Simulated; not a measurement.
## 5 guesses for Dy2Be3O and where they end

Theory: DFT PBE, scalar-relativistic, plane waves, PAW, and for the lanthanide a 4f-in-core norm-conserving potential. Settings: cutoff 630 eV, Γ-centred meshes spaced at most about 0.3 Å⁻¹, and about 0.25 Å⁻¹ or finer for metals (2π included), Gaussian smearing. No spin polarisation in the final relaxations.

Each guess was relaxed in cell and atoms at zero pressure, within the symmetry of its start. Temperature and zero-point effects are left out. Coordination counts Be or Dy atoms around O (for each partner element, those within 1.25 times its shortest distance or 1.15 times the sum of covalent radii, where it is the nearest in units of that sum or under 1.3).

| guess | made from | start group | V start (Å³/atom) | end group | V end (Å³/atom) | coordination at the end | gap on mesh (eV) | E over the lowest end (meV/atom) |
| --- | --- | --- | --- | --- | --- | --- | --- | --- |
| 1 | Mg2Ni3P type | R-3m | 12.3 | R-3m | 14.7 | O 6 | 0 | 0 |
| 2 | random cell | P-62m | 15.4 | P-62m | 15.1 | O 6 | 0 | 988 |
| 3 | random cell | P-6m2 | 14.5 | ? | ? | ? | ? | ? |
| 4 | SrAl2Pt3 type | P6/mmm | 13.5 | P6/mmm | 15.5 | O 6 | 0 | 990 |
| 5 | random cell | P4/mmm | 15.8 | P4/mmm | 22.8 | O 4 | 0 | 1179 |

Guess 3 as it starts:

```cif
data_structure
_symmetry_space_group_name_H-M 'P 1'
_symmetry_Int_Tables_number 1
_cell_length_a 4.9087
_cell_length_b 4.9087
_cell_length_c 4.1571
_cell_angle_alpha 90.000
_cell_angle_beta 90.000
_cell_angle_gamma 120.000
_cell_volume 86.75
loop_
_atom_site_label
_atom_site_type_symbol
_atom_site_fract_x
_atom_site_fract_y
_atom_site_fract_z
_atom_site_occupancy
Dy1 Dy 0.66667 0.33333 0.00000 1
Dy2 Dy 0.00000 0.00000 0.00000 1
Be1 Be 0.33333 0.66667 0.18757 1
Be2 Be 0.33333 0.66667 0.81243 1
Be3 Be 0.00000 0.00000 0.50000 1
O1 O 0.33333 0.66667 0.50000 1
```

Q: Predict the end of this guess and its energy over the lowest end.

A: It ends in space group P-6m2 (No. 187), with a = 5.303 Å, c = 5.073 Å, 20.6 Å³/atom and no gap. It lies 0.94 eV/atom over the lowest end, above guess 1 and below guess 2. Counting Be or Dy atoms around O, this end has O 2 and the lowest (guess 1) has O 6.

```
Dy Be O
1.0
     5.30343    0.00000    0.00000
    -2.65172    4.59291    0.00000
     0.00000    0.00000    5.07289
Dy Be O
2 3 1
Cartesian
  2.6517 1.5310 0.0000
  0.0000 0.0000 0.0000
  0.0000 3.0619 1.0680
  0.0000 3.0619 4.0049
  0.0000 0.0000 2.5364
  0.0000 3.0619 2.5364
```

The zero of energy is the elements' standard structures at the same level (O₂ as a molecule); no fitted shifts are applied.

Q: Is the lowest end bound against the elements?

A: Yes: its formation energy is −0.64 eV/atom. Whether it is stable depends on the other phases of the system, which aren't compared here.

The k mesh leaves some 4 meV/atom of noise in the energy of each metallic cell. Cells relaxed within their symmetry can be saddle points. A lower structure may well exist outside this small set. Some candidate types were left out of the draw beforehand, so a known form may be missing.

The lanthanide is trivalent by construction, without f bands, f moments or other valences. The reference runs of the other elements, and any phases without the lanthanide, used 420 eV, which shifts energies against them by under 10 meV/atom. The lanthanide's reference is the lowest of its hcp, dhcp and fcc cells.

Run times: 5 of the runs behind this (PBE cell relaxation; inputs of 6 atoms) needed 1.8 to 5.8 min of wall time each (median 3 min), on one thread of Arm Neoverse V1. Launch command: `dft run input.yaml --threads 1 --pin off --max-ram 2560MiB --backend cpu --events-out ev --progress --plain --runs-dir out`. The hosts were shared, and the program was a development build.
